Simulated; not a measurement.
The guess for GaOsC6N6 was made by a generator: cyanide-bridged rock-salt net of two metals, 0 guest cations a cell (Fm-3m, No. 225). Lengths were set from tabulated atomic sizes, so they are only a guess.

```cif
data_structure
_symmetry_space_group_name_H-M 'Fm-3m'
_symmetry_Int_Tables_number 225
_cell_length_a 10.1020
_cell_length_b 10.1020
_cell_length_c 10.1020
_cell_angle_alpha 90.000
_cell_angle_beta 90.000
_cell_angle_gamma 90.000
_cell_volume 1030.91
loop_
_atom_site_label
_atom_site_type_symbol
_atom_site_symmetry_multiplicity
_atom_site_Wyckoff_symbol
_atom_site_fract_x
_atom_site_fract_y
_atom_site_fract_z
_atom_site_occupancy
Ga1 Ga 4 a 0.00000 0.00000 0.00000 1
Os1 Os 4 b 0.50000 0.00000 0.00000 1
C1 C 24 e 0.18769 0.00000 0.00000 1
N1 N 24 e 0.30350 0.00000 0.00000 1
```

These are results of DFT PBE, scalar-relativistic, plane waves, PAW, not measurements. Cutoff 420 eV, Gaussian smearing, Γ-centred meshes. Cell and atoms relax first on a coarse mesh and then on a finer one. In between, the cell is made exact in the group found at 0.06 Å. In metals the finer mesh still leaves noise of several meV/atom or more. The steps can't lower the symmetry of their start. Collinear spin, starting moments Os 1.0 μB.

A guess keeps its type if space group and coordination stay and the shape of the cell changes little (axis ratios within about 15 %, angles within 6°); the volume may change.

Task: Does it keep its structure type, or change into something else?

Result: It keeps its type. The symmetry stays Fm-3m (No. 225). The volume per atom grows by 15.3 %, from 18.4 to 21.2 Å³. The shortest distance stays 1.17 Å (C–N). Counting neighbours within 15 % of an atom's shortest distance, the start has C 1, Ga 6, N 1, Os 6 and the end C 1, Ga 6, N 1, Os 6.

Energies over the elements count from the elements' standard structures at the same level (N₂ as a molecule), with no fitted energy shifts.

Task: At what energy does it end?

Result: +0.47 eV/atom. It can't be a ground state, since the elements alone are lower.

The last run used collinear spin, a 6×6×6 mesh for its 14-atom cell and Gaussian smearing of 0.10 eV. Spin–orbit coupling, which can matter for Os, is left out. The reference form of C is held partly by dispersion forces, which this level lacks. The magnetic state reached may not be the lowest. A structure relaxed within its symmetry needn't be a true minimum.

Wall-clock times with 14 atoms in the input, where recorded: PBE single point, 12 s; PBE cell relaxation (2 runs), 66 to 79 s each. They ran on one thread of Intel Xeon 6975P-C (Granite Rapids). Launch command: `dft run input.yaml --threads 1 --pin off --max-ram 2560MiB --backend cpu --events-out ev --progress --plain --runs-dir out`. The times give a sense of scale, and aren't a controlled comparison. The hosts were shared, so the times are rough. The program was a development build.
